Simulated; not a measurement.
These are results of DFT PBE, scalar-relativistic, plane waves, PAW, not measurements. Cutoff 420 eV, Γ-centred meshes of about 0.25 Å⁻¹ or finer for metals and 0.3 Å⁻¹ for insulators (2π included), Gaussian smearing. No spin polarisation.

All energies are static (0 K, no zero-point motion).

Two forms of SiGe₃Pt were relaxed alike.

A.

```xyz
15
Lattice="6.4098 0.0000 0.0000 -3.2049 5.5511 0.0000 0.0000 0.0000 7.9144" Properties=species:S:1:pos:R:3 pbc="T T T"
Si    0.1337    0.2316    0.0000
Si    6.1424    0.0000    2.6381
Si   -3.0712    5.3195    5.2762
Ge    3.9995    0.0000    6.5953
Ge   -0.7655    4.4343    4.9417
Ge    2.4394    1.1168    0.3345
Ge   -1.9997    3.4637    1.3191
Ge    4.2229    1.5542    2.9726
Ge   -0.2525    2.6710    7.5799
Ge    1.2052    2.0874    3.9572
Ge    2.9524    2.8801    5.6107
Ge    1.0180    3.9969    2.3036
Pt    2.1004    3.6380    0.0000
Pt    2.2090    0.0000    2.6381
Pt   -1.1045    1.9131    5.2762
```

B.

```xyz
5
Lattice="4.0577 0.0000 0.0000 -2.0289 3.5141 0.0000 0.0000 0.0000 7.6342" Properties=species:S:1:pos:R:3 pbc="T T T"
Si    0.0000    0.0000    3.4228
Ge    2.0289    1.1714    4.1580
Ge    2.0289    1.1714    6.7170
Ge    0.0000    0.0000    0.9601
Pt    0.0000    2.3427    0.0105
```

**Question.** Which is lower in energy, and by how much?

**Answer.** B is lower, by 9 meV/atom. A has space group P3_121 (No. 152), 18.8 Å³/atom and no gap on its mesh; B has space group P3m1 (No. 156), 21.8 Å³/atom and no gap. The shortest distance is 2.48 Å (Si–Pt) in A and 2.46 Å (Si–Ge) in B. A holds Ge–Ge units of three or more atoms (shortest 2.53 Å); B holds Ge–Ge pairs (shortest 2.56 Å). The lower one is the more open, so pressure narrows the difference. In A, around Si lie 1 Pt at 2.48 Å, 2 Ge at 2.49 Å, 2 Si at 2.68 Å and 2 Ge at 2.88 Å; around Ge on a site of symmetry 2 lie 2 Ge at 2.53 Å, 2 Pt at 2.67 Å and 2 Si at 2.88 Å; around Pt lie 1 Si at 2.48 Å and 6 Ge at 2.57–2.67 Å; 1 more site not described. In B, Si has 4 Ge at 2.46 Å; around Ge on its first site lie 3 Si at 2.46 Å and 1 Ge at 2.56 Å; around Pt lie 6 Ge at 2.52–2.53 Å; 2 more sites not described. Both come from trial cells of a structure search.

For metals, differences of a few meV/atom aren't resolved. Spin–orbit coupling, which can matter for Pt, is left out. With atoms moved at random, B came back. A had no clear such test and can be a saddle point.

Wall times, where recorded: PBE cell relaxation (2 runs, 5 to 15 atoms), 2.9 to 13 min each on one thread; PBE phonon run, 19 min on 3 threads. They ran on Intel Xeon at 2.5 GHz (Skylake/Cascade Lake). Launch command of the longest: `dft run input.yaml --threads 3 --pin off --max-ram 7680MiB --backend cpu --events-out ev --progress --plain --runs-dir out`. This isn't a like-for-like benchmark. The hosts were shared, so the times are rough. The program was a development build.
